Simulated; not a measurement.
# Kick test of a cell of InSbO₄

The cell was found from a structure generator's guess, not taken from experiment.

Method: DFT PBE, scalar-relativistic, plane waves, PAW. Plane waves to 420 eV, a k mesh through Γ of 8×8×12 on the computed 6-atom cell and Gaussian smearing (0.02 eV); no spin polarisation.

The cell below (6 atoms, space group Cmmm (No. 65)) is relaxed within its symmetry.

```
In Sb O
1.0
     3.36697   -3.54348    0.00000
     3.36697    3.54348    0.00000
     0.00000    0.00000    3.22732
In Sb O
1 1 4
Direct
  0.50000 0.50000 0.00000
  0.00000 0.00000 0.50000
  0.29307 0.29307 0.50000
  0.70693 0.70693 0.50000
  0.81787 0.18213 0.00000
  0.18213 0.81787 0.00000
```

For the test a repeat of it with 12 atoms (edges 4.89, 4.89, 6.45 Å) was strained at random (σ = 1.5 % a component), the atoms were moved at random (σ = 0.05 Å), and all was relaxed again on a coarse 4×4×2 mesh (in the run’s order of axes) with 0.10 eV smearing, with no symmetry imposed.

Spin–orbit coupling, which can matter for Sb, is left out.

Task: Is the structure stable against such a distortion?

Result: It returns, within 1 meV/atom of the unmoved cell on that mesh and with the same symmetry when read at 0.1 Å. So it is stable against the distortions that fit this cell and that this random move excites. Modes that don't fit the cell aren't tested.

Wall-clock times, where recorded: PBE single point (12 atoms), 9.5 s; PBE cell relaxation (2 runs, 6 to 12 atoms), 2.3 to 2.7 min each. They ran on one thread of Arm Neoverse V1. Launch command: `dft run input.yaml --threads 1 --pin off --max-ram 2560MiB --backend cpu --events-out ev --progress --plain --runs-dir out`. This isn't a like-for-like benchmark. The hosts were shared with other jobs. The program was a development build.
